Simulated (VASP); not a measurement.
Here is a VASP 6.6.1 calculation.

INCAR

```
SYSTEM = Nb2N
PREC = Accurate
ENCUT = 520
EDIFF = 1E-7
ISMEAR = -1
SIGMA = 0.05
LREAL = .False.
LASPH = .True.
NELM = 60
ALGO = Normal
ISIF = 2
LWAVE = .False.
LCHARG = .False.
GGA = PE
NBANDS = 22
```

KPOINTS

```
regular mesh
0
Gamma
  8 8 8
  0 0 0
```

Contents of POSCAR:

```
Nb2N
1.0
    0.0000000000      2.7372700000      2.7372700000
    2.7372700000      0.0000000000      2.7372700000
    2.7372700000      2.7372700000      0.0000000000
Nb N
2 1
Direct
    0.7500000000      0.7500000000      0.7500000000
    0.2500000000      0.2500000000      0.2500000000
    0.0000000000      0.0000000000      0.0000000000
```

Potentials or basis: VASP PAW PBE potentials, release 64 (Nb_sv, N).

The run is started by

```console
$ cat potpaw_PBE.64/Nb_sv/POTCAR potpaw_PBE.64/N/POTCAR > POTCAR
$ mpirun -np 1 vasp_std > vasp.out
```

**Question.** Estimate the pressure.

**Answer.** -0.4 GPa.

**Question.** Estimate the band gap on the k mesh.

**Answer.** None (metal or under the smearing width).

Run time: the PBE single point behind this (3 atoms in its input) took 50 s of wall time on one MPI rank of Intel Xeon Platinum 8488C (Sapphire Rapids). The host was shared with other jobs.
